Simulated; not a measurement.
Ti₃SnO₈ (anatase sites, Cm) by several functionals

All numbers come from an electronic-structure code. Simulation only: non-magnetic, and no claim that this is the phase found in nature.

The cell is a 12-atom cell of Ti₃SnO₈ built on the anatase structure (relaxed group Cm); cell and atoms were relaxed with r2SCAN. Space group Cm (No. 8), monoclinic; a = 10.581 Å, b = 3.823 Å, c = 7.626 Å, β = 110.8° in the conventional setting, 12.02 Å³ an atom. Ti is surrounded by 6 O at 1.89–2.04 Å and 1 Ti at 3.07 Å; Ti is surrounded by 6 O at 1.88–2.07 Å and 3 Ti at 3.06–3.07 Å; O is surrounded by 3 Ti at 1.96–1.97 Å; O is surrounded by 2 Ti at 1.93–1.95 Å and 1 Sn at 2.04 Å; O is surrounded by 3 Ti at 1.89–2.07 Å; Ti is surrounded by 6 O at 1.94–2.04 Å and 2 Ti at 3.06 Å; Sn is surrounded by 6 O at 1.98–2.11 Å (further sites aren't listed).

```yaml
crystal:
  lattice:
    - [5.29019, -1.91169, 0.04950]
    - [5.29019, 1.91169, 0.04950]
    - [-2.76863, 0.00000, 7.10562]
  atoms:
    - { symbol: Ti, position: [0.00549, 0.00549, 0.01211] }
    - { symbol: Ti, position: [0.25177, 0.25177, 0.37708] }
    - { symbol: O, position: [0.45106, 0.45106, 0.47418] }
    - { symbol: O, position: [0.20253, 0.20253, 0.10808] }
    - { symbol: O, position: [0.04256, 0.04256, 0.27372] }
    - { symbol: O, position: [0.79490, 0.79490, 0.39638] }
    - { symbol: Ti, position: [0.99357, 0.99357, 0.49675] }
    - { symbol: Sn, position: [0.25012, 0.25012, 0.87089] }
    - { symbol: O, position: [0.46303, 0.46303, 0.98474] }
    - { symbol: O, position: [0.20007, 0.20007, 0.58923] }
    - { symbol: O, position: [0.04128, 0.04128, 0.76685] }
    - { symbol: O, position: [0.80362, 0.80362, 0.89998] }
```

Gaps on the r2SCAN cell, each the least over its mesh and the special points:
```json
{"level": "PBE", "k mesh": "8×8×4", "gap (eV)": "2.44", "kind": "indirect", "edges": "V₂ → Γ", "least direct gap (eV)": "2.71"}
{"level": "PBE+SOC", "k mesh": "8×8×4", "gap (eV)": "2.44", "kind": "indirect", "edges": "V₂ → Γ", "least direct gap (eV)": "2.71"}
{"level": "r2SCAN", "k mesh": "8×8×4", "gap (eV)": "2.82", "kind": "indirect", "edges": "V₂ → Γ", "least direct gap (eV)": "3.10"}
{"level": "HSE06", "k mesh": "4×4×2", "gap (eV)": "3.98", "kind": "indirect", "edges": "V₂ → Γ", "least direct gap (eV)": "4.27"}
{"level": "PBE0", "k mesh": "4×4×2", "gap (eV)": "4.74", "kind": "indirect", "edges": "V₂ → Γ", "least direct gap (eV)": "5.02"}
```
PBE: smearing of 0.02 eV; the others have fixed occupations.
Wave cutoffs: 420 eV, 500 eV (r2SCAN).
Points off the special ones are mesh points or PBE's searched band edges, reused at the other levels.

HSE06 gives an indirect gap of 3.98 eV, from V₂ to Γ; the least direct gap is 4.27 eV at Y₂. Spin-orbit coupling changes the PBE gap by 0.00 eV, to 2.44 eV.

r2SCAN covers 24 % of the step from PBE to HSE06. Spin-orbit coupling moves the least or the direct gap by up to 0.01 eV, so it can be left out where a tenth of an eV counts. All these functionals give a gap of the same kind, indirect.

Only the levels marked +SOC include spin-orbit coupling.

The meshes of the hybrids are coarse, so their gaps aren't converged to the digits shown.

Timing: 7 timed runs behind this (inputs of 12 atoms) needed 13 to 85 s of wall time each (median 36 s), on one NVIDIA H100 GPU, with 2 threads of AMD EPYC 7R13 (Zen 3). Among them: PBE band structure, 13 s; r2SCAN single point, 23 s; r2SCAN relaxation, 36 s; PBE relaxation, 40 s; PBE0 single point, 65 s; HSE06 single point, 85 s. The times give a sense of scale, and aren't a controlled comparison. The hosts were shared with other jobs. The program was a development build.
